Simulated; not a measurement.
**Si40H18 slab: single point**

Aim: for Si40H18 slab, 2 runs in a chain (single point).

Method: DFT HSE06, scalar-relativistic, plane waves, PAW, and further levels as typed in the inputs.

### 1 The starting structure

Symmetry: Pm, No. 6, monoclinic system. The conventional cell has a = 7.681 Å, b = 15.361 Å, c = 21.451 Å, α = 90.00°, β = 90.00°, γ = 90.00°. Si (site symmetry m) is surrounded by 3 Si at 2.35 to 2.39 Å. Si (site symmetry 1) has 3 Si at 2.34 Å as nearest neighbours. Around Si (site symmetry m) lie 3 Si at 2.34 to 2.39 Å. Around Si (site symmetry m) lie 3 Si at 2.34 to 2.35 Å. Si (site symmetry 1) is surrounded by 3 Si at 2.34 to 2.39 Å. Around Si (site symmetry m) lie 3 Si at 2.34 Å. Si (site symmetry 1) has 4 Si at 2.34 to 2.39 Å as nearest neighbours. Only part of the 36 independent sites is listed.

As a file:

```
CELL_PARAMETERS angstrom
7.68059 0.00000 0.00000
0.00000 15.36119 0.00000
0.00000 0.00000 21.45100
ATOMIC_POSITIONS crystal
Si 0.07946 0.00000 0.65426
Si 0.13156 0.24991 0.61781
Si 0.08031 0.50000 0.65388
Si 0.13156 0.75009 0.61781
Si 0.36816 0.00000 0.61811
Si 0.41969 0.24995 0.65396
Si 0.36844 0.50000 0.61781
Si 0.41969 0.75006 0.65396
Si 0.01272 0.11733 0.58484
Si 0.01279 0.38253 0.58476
Si 0.01279 0.61747 0.58476
Si 0.01272 0.88267 0.58484
Si 0.48713 0.13246 0.58484
Si 0.48717 0.36739 0.58479
Si 0.48717 0.63261 0.58479
Si 0.48713 0.86754 0.58484
Si 0.24993 0.12495 0.51395
Si 0.24999 0.37500 0.51393
Si 0.24999 0.62499 0.51393
Si 0.24993 0.87505 0.51395
Si 0.74997 0.12498 0.52507
Si 0.74997 0.37500 0.52505
Si 0.74997 0.62500 0.52505
Si 0.74997 0.87502 0.52507
Si 0.24933 0.00000 0.45218
Si 0.25067 0.24996 0.45222
Si 0.24934 0.50000 0.45220
Si 0.25067 0.75004 0.45222
Si 0.74870 0.00000 0.45865
Si 0.75126 0.24999 0.45866
Si 0.74871 0.50000 0.45865
Si 0.75126 0.75001 0.45866
Si 0.00000 0.00000 0.39252
Si 0.00000 0.25000 0.39252
Si 0.00000 0.50000 0.39252
Si 0.00000 0.75000 0.39252
Si 0.50000 0.00000 0.39252
Si 0.50000 0.25000 0.39252
Si 0.50000 0.50000 0.39252
Si 0.50000 0.75000 0.39252
H 0.00000 0.92449 0.34963
H 0.00000 0.07551 0.34963
H 0.00000 0.17449 0.34963
H 0.00000 0.32551 0.34963
H 0.00000 0.42449 0.34963
H 0.00000 0.57551 0.34963
H 0.00000 0.67449 0.34963
H 0.00000 0.82551 0.34963
H 0.50000 0.92449 0.34963
H 0.50000 0.07551 0.34963
H 0.50000 0.17449 0.34963
H 0.50000 0.32551 0.34963
H 0.50000 0.42449 0.34963
H 0.50000 0.57551 0.34963
H 0.50000 0.67449 0.34963
H 0.50000 0.82551 0.34963
H 0.42805 0.00000 0.78037
H 0.52384 0.00000 0.78751
```

### 2 Single point: Si40H18 slab, no spin

The cell repeats along c, and a dipole correction in the vacuum removes the field between the copies.

Contents of input.yaml:

```yaml
crystal:
  lattice:
    - [7.680594, 0.0, 0.0]
    - [0.0, 15.361188, 0.0]
    - [0.0, 0.0, 21.451]
  atoms:
    - { symbol: Si, position: [0.079465, 0.0, 0.654259] }
    - { symbol: Si, position: [0.131557, 0.249907, 0.617809] }
    - { symbol: Si, position: [0.08031, 0.5, 0.653878] }
    - { symbol: Si, position: [0.131557, 0.750093, 0.617809] }
    - { symbol: Si, position: [0.368158, 0.0, 0.618107] }
    - { symbol: Si, position: [0.419689, 0.249945, 0.653957] }
    - { symbol: Si, position: [0.36844, 0.5, 0.617806] }
    - { symbol: Si, position: [0.419689, 0.750055, 0.653957] }
    - { symbol: Si, position: [0.012724, 0.117331, 0.584838] }
    - { symbol: Si, position: [0.012793, 0.38253, 0.584762] }
    - { symbol: Si, position: [0.012793, 0.61747, 0.584762] }
    - { symbol: Si, position: [0.012724, 0.882669, 0.584838] }
    - { symbol: Si, position: [0.487126, 0.132457, 0.584837] }
    - { symbol: Si, position: [0.487171, 0.367391, 0.584793] }
    - { symbol: Si, position: [0.487171, 0.632609, 0.584793] }
    - { symbol: Si, position: [0.487126, 0.867543, 0.584837] }
    - { symbol: Si, position: [0.24993, 0.124949, 0.513951] }
    - { symbol: Si, position: [0.249988, 0.375005, 0.513932] }
    - { symbol: Si, position: [0.249988, 0.624995, 0.513932] }
    - { symbol: Si, position: [0.24993, 0.875051, 0.513951] }
    - { symbol: Si, position: [0.749975, 0.124977, 0.525069] }
    - { symbol: Si, position: [0.749967, 0.374999, 0.525046] }
    - { symbol: Si, position: [0.749967, 0.625001, 0.525046] }
    - { symbol: Si, position: [0.749975, 0.875023, 0.525069] }
    - { symbol: Si, position: [0.249328, 0.0, 0.452178] }
    - { symbol: Si, position: [0.250668, 0.249957, 0.45222] }
    - { symbol: Si, position: [0.249341, 0.5, 0.452196] }
    - { symbol: Si, position: [0.250668, 0.750043, 0.45222] }
    - { symbol: Si, position: [0.748702, 0.0, 0.458652] }
    - { symbol: Si, position: [0.751262, 0.249992, 0.458661] }
    - { symbol: Si, position: [0.74871, 0.5, 0.45865] }
    - { symbol: Si, position: [0.751262, 0.750008, 0.458661] }
    - { symbol: Si, position: [0.0, 0.0, 0.392522] }
    - { symbol: Si, position: [0.0, 0.25, 0.392522] }
    - { symbol: Si, position: [0.0, 0.5, 0.392522] }
    - { symbol: Si, position: [0.0, 0.75, 0.392522] }
    - { symbol: Si, position: [0.5, 0.0, 0.392522] }
    - { symbol: Si, position: [0.5, 0.25, 0.392522] }
    - { symbol: Si, position: [0.5, 0.5, 0.392522] }
    - { symbol: Si, position: [0.5, 0.75, 0.392522] }
    - { symbol: H, position: [0.0, -0.075515, 0.349634] }
    - { symbol: H, position: [0.0, 0.075515, 0.349634] }
    - { symbol: H, position: [0.0, 0.174485, 0.349634] }
    - { symbol: H, position: [0.0, 0.325515, 0.349634] }
    - { symbol: H, position: [0.0, 0.424485, 0.349634] }
    - { symbol: H, position: [0.0, 0.575515, 0.349634] }
    - { symbol: H, position: [0.0, 0.674485, 0.349634] }
    - { symbol: H, position: [0.0, 0.825515, 0.349634] }
    - { symbol: H, position: [0.5, -0.075515, 0.349634] }
    - { symbol: H, position: [0.5, 0.075515, 0.349634] }
    - { symbol: H, position: [0.5, 0.174485, 0.349634] }
    - { symbol: H, position: [0.5, 0.325515, 0.349634] }
    - { symbol: H, position: [0.5, 0.424485, 0.349634] }
    - { symbol: H, position: [0.5, 0.575515, 0.349634] }
    - { symbol: H, position: [0.5, 0.674485, 0.349634] }
    - { symbol: H, position: [0.5, 0.825515, 0.349634] }
    - { symbol: H, position: [0.428052, 0.0, 0.78037] }
    - { symbol: H, position: [0.523835, 0.0, 0.78751] }
scf:
  occupations: { method: gaussian, width: 0.05 }
output: {}
hamiltonian:
  xc: hse06
kpoints:
  mp_grid: { grid: [2, 1, 1] }
efield:
  axis: 3
  dipole_correction: true
```

The run is started by

```bash
$ dft run input.yaml --threads 8 --pin off --max-ram 24576MiB --backend cpu --events-out ev --progress --plain --runs-dir out
```

Output, shortened:

```text
Warning: RAYON_NUM_THREADS=8 ignored (pool sized by the plan → 8); use --threads N
[...]
Pseudopotentials: kind: paw
Pseudopotential: Si, paw, valence charge 4, recommended cutoff 420 eV (normal), Si.paw
Pseudopotential: H, paw, valence charge 1, recommended cutoff 420 eV (normal), H.paw
Functional definition: HSE06
[...]
Crystal: 58 atoms, lattice volume = 2530.854 Å³
Basis set: ecut = 420 eV, 49425 PW (Γ)
Bands: 147, of which v1, the nominal top of the filled ones, is band 89 counted from 1 (88 counted from 0)
Symmetry: 2 space group operations
Space group: Pm (ITA 6), of the structure as read, at distance tolerance 1.4e-4 Å
k-points: 2
[...]
SCF iter   1: F=—  HF=-25703.618827 eV  |F-HF|=—  |Δ(HF+E_count)|=         —  Δρ=2.72e-3  dr2=8.04e-1  ethr=1.77e-3  p=-0.452 e·Å  D=-3.23e-2 V/Å  ΔV_dip=0.69 eV  dr2_dipole=2.09e-1  V_vac-E_F(+/−)=5.08/4.39 eV  ⟨swp⟩=15.0  Hψ=1849  notcnv=0
[...]
SCF 1 stopped early in 9 iterations: F = -25703.524737 eV  dr2 = 4.41e-6
[...]
Frozen-core exchange: fock
[...]
SCF 2 stopped early in 8 iterations: F = -25722.505447 eV  dr2 = 1.54e-5
hybrid outer 1: dexx = +8.388e-2 eV, tail = 3.28e-5 eV
[...]
Frozen-core exchange: fock
[...]
SCF iter   7: F=-25722.504549 eV  HF=-25722.504549 eV  |F-HF|=4.30e-9  |Δ(HF+E_count)|=   1.90e-8  Δρ=2.43e-7  dr2=1.45e-8  ethr=5.76e-11  p=-0.203 e·Å  D=-1.45e-2 V/Å  ΔV_dip=0.31 eV  dr2_dipole=1.66e-12  V_vac-E_F(+/−)=5.14/4.83 eV  ⟨swp⟩=3.0  Hψ=485  notcnv=0
[...]
hybrid outer 2: dexx = +1.333e-6 eV, tail = 2.96e-8 eV, Δε = 3.69e-4 eV (about 1.64e-5 eV left of the loop's levels)
hybrid SCF converged: 2 outer / 15 inner (+9 warm-up), last move |dexx| = 1.33e-6 eV, tail = 2.96e-8 eV
Stability not checked: this state was not tested for a lower state beside it, because the functional holds exact exchange (a hybrid, or Hartree-Fock), whose exchange loop this test does not read (fock_operator; see scf.lower_state_search)
Free energy (F): -25722.504549 eV
Frozen-core exchange: fock
[...]
E sigma→0 (E₀):  -25722.504549 eV
Fermi energy:    -1.366370 eV
Dipole field:    D = -0.014504 V/Å  (p = -0.202864 e·Å, saw-weighted, corrected)
Work function:   Φ+ = 5.1382 eV   Φ− = 4.8270 eV
Levels:          The Fermi level and band energies are counted from a zero that moves with the ramp; work functions are not
[...]
--- Band table (eV) ---
[...]
  guard bands above this table: 57 of the run's 147 bands. The solve was not asked for them (output.publish_guard_bands: true or output.eigenvalues: true publishes all)
```

Wall time 5.9 min (8 threads of AMD EPYC 7R43 (Zen 3), shared host); peak memory 6.9 GiB.

### 3 Single point: PBE

Edit input.yaml of step 2 so:

```diff
@@ -68,3 +68,3 @@
 hamiltonian:
-  xc: hse06
+  xc: pbe
 kpoints:
```

The run is started by

```bash
$ dft run input.yaml --threads 8 --pin off --max-ram 24576MiB --backend cpu --events-out ev --progress --plain --runs-dir out
```

Output, shortened:

```text
Warning: RAYON_NUM_THREADS=8 ignored (pool sized by the plan → 8); use --threads N
[...]
[... 3 set-up lines as earlier in the session ...]
Functional definition: PBE
[...]
Crystal: 58 atoms, lattice volume = 2530.854 Å³
Basis set: ecut = 420 eV, 49425 PW (Γ)
Bands: 147, of which v1, the nominal top of the filled ones, is band 89 counted from 1 (88 counted from 0)
[... 2 set-up lines as earlier in the session ...]
k-points: 2
[...]
SCF iter   1: F=—  HF=-25703.764172 eV  |F-HF|=—  |Δ(HF+E_count)|=         —  Δρ=2.71e-3  dr2=8.04e-1  ethr=1.77e-3  p=-0.452 e·Å  D=-3.23e-2 V/Å  ΔV_dip=0.69 eV  dr2_dipole=2.07e-1  V_vac-E_F(+/−)=5.09/4.40 eV  ⟨swp⟩=7.5  Hψ=1614  notcnv=0  defer=60
[...]
SCF iter  10: F=-25703.661596 eV  HF=-25703.661596 eV  |F-HF|=1.50e-8  |Δ(HF+E_count)|=   2.89e-7  Δρ=8.10e-7  dr2=2.32e-8  ethr=5.62e-11  p=-0.173 e·Å  D=-1.24e-2 V/Å  ΔV_dip=0.27 eV  dr2_dipole=8.36e-11  V_vac-E_F(+/−)=5.02/4.75 eV  ⟨swp⟩=22.0  Hψ=2425  notcnv=0
[...]
SCF converged after 10 iterations
Free energy (F): -25703.661596 eV
[...]
E sigma→0 (E₀):  -25703.661596 eV
Entropy (-TS):   -0.000000 eV (-0.000 meV/atom)
Fermi energy:    -1.284533 eV
Dipole field:    D = -0.012354 V/Å  (p = -0.172785 e·Å, saw-weighted, corrected)
Work function:   Φ+ = 5.0163 eV   Φ− = 4.7512 eV
Levels:          The Fermi level and band energies are counted from a zero that moves with the ramp; work functions are not
[...]
--- Band table (eV) ---
[...]
```

Wall time 21 s (8 threads of AMD EPYC 7R43 (Zen 3), shared host); peak memory 4.3 GiB.

### 4 Results

```
step  level  energy (eV)  gap on the mesh (eV)     time
   2  HSE06   -25722.505                  0.89  5.9 min
   3    PBE   -25703.662                  0.36     21 s
```

Totals of different systems or levels have different zeros; only balanced differences at one level mean anything.

**Reading.** The rows set the runs side by side; convergence of the settings was not tested in this session.
